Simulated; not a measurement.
## LiNbO3 at a changed volume: Field gradients at the nuclei

The cell is an entry of the Crystallography Open Database (COD), relaxed with PBE at fixed cell and then changed (volume scaled by 0.98, ions relaxed).

```cif
data_LiNbO3
_symmetry_space_group_name_H-M 'R-3:H'
_symmetry_Int_Tables_number 148
_cell_length_a 5.1770
_cell_length_b 5.1770
_cell_length_c 14.2596
_cell_angle_alpha 90.000
_cell_angle_beta 90.000
_cell_angle_gamma 120.000
loop_
_atom_site_label
_atom_site_type_symbol
_atom_site_symmetry_multiplicity
_atom_site_Wyckoff_symbol
_atom_site_fract_x
_atom_site_fract_y
_atom_site_fract_z
Li Li 6 c 0.0000 0.0000 0.6439
Nb Nb 6 c 0.0000 0.0000 0.8565
O O 18 f 0.3585 0.9830 0.4218
```

One atom of each set is listed; the run and its k-mesh use a cell of 10 atoms with edges of 5.61, 5.61, 5.61 Å.

Method: Kohn–Sham DFT, PBE, plane waves and PAW, scalar-relativistic, 420 eV cutoff, Γ-centred 7×7×7 k-points, Fermi–Dirac smearing 0.02 eV.

Conventions: |V_zz| ≥ |V_yy| ≥ |V_xx|, η = (V_xx − V_yy)/V_zz, C_Q = eQV_zz/h.

Li-7: I = 3/2, Q = -40.10 mb; 93Nb: I = 9/2, Q = -320.0 mb; ¹⁷O: I = 5/2, Q = -25.58 mb. Nuclear quadrupole moments: year-2017 set (Pyykkö).

Problem. What field gradients does the calculation give at each kind of site?

Solution. 

```
site  atoms                               first shell  V_xx, V_yy, V_zz (10²¹ V/m²)     η  C_Q (MHz)
  Li      2                        6 O at 2.12–2.24 Å         -0.022, -0.022, 0.044  0.00     -0.043
  Nb      2                        6 O at 1.89–2.14 Å            -3.84, -3.84, 7.69  0.00      -59.5
   O      6  2 Nb at 1.89–2.14 Å, 2 Li at 2.12–2.24 Å            -0.29, -1.72, 2.00  0.71      -1.24
```

An axis of threefold or higher order runs through Li and Nb, so V_zz lies along it and η is zero.

Without spin–orbit coupling (the program notes it for Nb) the gradients can shift by some per cent, and by up to a factor of two, as the program warns.

The relaxation (3 steps) took 8.8 s of wall time (31 s of CPU time) and 0.65 GiB at its peak, on 4 threads of Intel Xeon Platinum 8488C (Sapphire Rapids) (x86_64; 16 cores open to the job, memory cap 8.0 GiB, no GPU), a shared host with a load of 0.3 a core.
